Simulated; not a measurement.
All numbers below come from DFT PBE, scalar-relativistic, plane waves, PAW. All cells share a 420 eV cutoff and Γ-centred k meshes spaced about 0.3 Å⁻¹ or finer (0.25 for metals, 2π included). No spin polarisation.

These are static total energies at zero pressure.

Two forms of Cd₃SnO were relaxed alike.

A.

Space group P6_3/mmc (No. 194). a = 6.252 Å, b = 6.252 Å, c = 6.018 Å, α = 90.00°, β = 90.00°, γ = 120.00°
```
atom  site  symmetry       x       y       z
  Cd    6h       mm2  0.8264  0.1736  0.7500
  Sn    2d      -6m2  0.3333  0.6667  0.7500
   O    2a      -3m. 0.0000  0.0000  0.5000
```

B.

Space group I4/mcm (No. 140). a = 6.191 Å, b = 6.191 Å, c = 11.129 Å, α = 90.00°, β = 90.00°, γ = 90.00°
```
atom  site  symmetry       x       y       z
  Cd    8h      m.2m  0.8346  0.3346  0.0000
  Cd    4a       422  0.5000  0.5000  0.2500
  Sn    4b      -42m  0.5000  0.0000  0.2500
   O    4c     4/m.. 0.5000  0.5000  0.0000
```

Question: Which form is favoured at zero pressure, and by what margin per atom?

Answer: A is lower, by 36 meV/atom. A has space group P6_3/mmc (No. 194), 20.4 Å³/atom and no gap on its mesh; B has space group I4/mcm (No. 140), 21.3 Å³/atom and no gap. Counting Cd or Sn atoms around O (for each partner element, those within 1.25 times its shortest distance or 1.15 times the sum of covalent radii, where it is the nearest in units of that sum or under 1.3; a plus sign parts groups by distance over the sum of covalent radii), A has O 6 and B has O 4+2. The denser one is the lower, and pressure would at first widen the difference. Both come from trial cells of a structure search, whose lowest cell (P4mm, 20.9 Å³/atom) lies 62 meV/atom below the lower of the two.

Cells relaxed within their symmetry can be saddle points. Some types were kept out of the candidates beforehand, so the set may lack a known form.

Run times: 3 of the runs behind this (PBE cell relaxation; inputs of 5 to 10 atoms) took 2.6 to 9.4 min of wall time each, on one thread of Intel Xeon Platinum 8259CL (Skylake/Cascade Lake). Launch command: `dft run input.yaml --threads 1 --pin off --max-ram 2560MiB --backend cpu --events-out ev --progress --plain --runs-dir out`. The hosts were shared with other jobs. The program was a development build.
